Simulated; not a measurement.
# ReSe2: one input, then a changed one

The structure comes from a relaxation in the same program, started in the fluorite type, and has space group Fm-3m. Whether it is a known phase or the ground state wasn't checked.

First run: DFT, PBE, all-electron LAPW, scalar-relativistic.

Command: `dft run input.yaml --threads 1 --pin off --max-ram 3072MiB --backend cpu --events-out ev --progress --plain --runs-dir out` The run took 38 s on 1 thread of Intel(R) Xeon(R) Platinum 8559C (Emerald Rapids) (shared host), peak memory 0.63 GiB.

```yaml
crystal:
  lattice:
    - [0.0, 3.0428812163, 3.0428812163]
    - [3.0428812163, 0.0, 3.0428812163]
    - [3.0428812163, 3.0428812163, 0.0]
  atoms:
    - { symbol: Re, position: [0.0, 0.0, 0.0] }
    - { symbol: Se, position: [0.25, 0.25, 0.25] }
    - { symbol: Se, position: [0.75, 0.75, 0.75] }
kpoints:
  mp_grid: { grid: [10, 10, 10] }
  band_path:
    path:
      - [0.0, 0.0, 0.0]
      - [0.5, 0.0, 0.5]
      - [0.625, 0.25, 0.625]
      - [0.375, 0.375, 0.75]
      - [0.0, 0.0, 0.0]
      - [0.5, 0.5, 0.5]
      - [0.5, 0.25, 0.75]
      - [0.5, 0.0, 0.5]
    npoints: 14
scf:
  occupations: { method: fermi_dirac, width: 0.03 }
hamiltonian:
  xc: pbe
  pseudopotentials: { kind: all_electron, lapw: { basis_error: 0.0005 } }
output:
  forces: true
  stress: true
  eigenvalues: true
  populations: true
  dos: { projected: true, de: 0.2, e_range: [-14, 8] }
```

Result: converged; pressure 0.04 GPa; 8 SCF iterations.

Spin polarisation is left out, and whether a magnetic state lies lower isn't shown here.

No spin–orbit coupling, which matters for the heavy atoms here.

A second run of a changed input logged this at its end:

```
Error: inconsistent input (scf.n_extra_bands, scf.occupations.method): n_bands = 47 leaves no empty band above the 47 bands per channel that the deck's 93 electrons occupy, and the occupations search for the Fermi level (a smearing at a finite width, or tetrahedra): a level found among occupied bands alone can fill a metal as an insulator; raise scf.n_extra_bands until at least 48 bands are solved (omitted, it auto-derives to 58) (see scf.n_extra_bands in the input reference)
```

Question: What was wrong with the input?

Answer: Too few bands, by this change (others could give a like log):
```diff
@@ -22,5 +22,7 @@
     npoints: 14
 scf:
-  occupations: { method: fermi_dirac, width: 0.03 }
+  occupations: { method: fermi_dirac, width: 0.3 }
+  n_extra_bands: 0
+  max_iter: 100
 hamiltonian:
   xc: pbe
@@ -31,4 +33,3 @@
   eigenvalues: true
   populations: true
-  dos: { projected: true, de: 0.2, e_range: [-14, 8] }
```
